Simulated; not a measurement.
# Is this GaAs structure stable?

The cell was relaxed from a distorted copy of a database structure.

Computed with DFT PBE, scalar-relativistic, plane waves, PAW. Settings of the last relaxation (2-atom cell): 420 eV, 10×10×10 k points, Gaussian smearing of 0.01 eV, no spin polarisation.

```cif
data_structure
_symmetry_space_group_name_H-M 'F-43m'
_symmetry_Int_Tables_number 216
_cell_length_a 5.7450
_cell_length_b 5.7450
_cell_length_c 5.7450
_cell_angle_alpha 90.000
_cell_angle_beta 90.000
_cell_angle_gamma 90.000
_cell_volume 189.61
loop_
_atom_site_label
_atom_site_type_symbol
_atom_site_symmetry_multiplicity
_atom_site_Wyckoff_symbol
_atom_site_fract_x
_atom_site_fract_y
_atom_site_fract_z
_atom_site_occupancy
Ga1 Ga 4 d 0.25000 0.25000 0.75000 1
As1 As 4 b 0.50000 0.00000 0.00000 1
```

The zero of energy is the elements' standard structures at the same level; no fitted shifts are applied.

Problem. These tests were run: energy against the elements; phonons at Γ; elastic tensor. What do they show?

Solution.

| test | result |
| --- | --- |
| energy against the elements | −0.352 eV/atom |
| phonons at Γ | lowest optical mode 252 cm⁻¹ |
| elastic tensor | least eigenvalue 51 GPa |

It fails none of these tests. Competing phases weren't compared here. Phonons away from Γ weren't computed.

The reference form of As is held partly by dispersion forces, which this level lacks. The run for the phonons used a 12×12×12 k mesh. The run for the elastic tensor used a 12×12×12 k mesh.

Wall time of the runs, where recorded: PBE single point (2 atoms), 10 s; PBE cell relaxation (2 runs, 2 atoms), 18 to 70 s each; PBE phonon run, 89 s; PBE elastic-constant run (2 atoms), 9.9 min. They ran on one thread of Intel Xeon at 2.5 GHz (Skylake/Cascade Lake). This isn't a like-for-like benchmark. The hosts were shared with other jobs. The program was a development build.
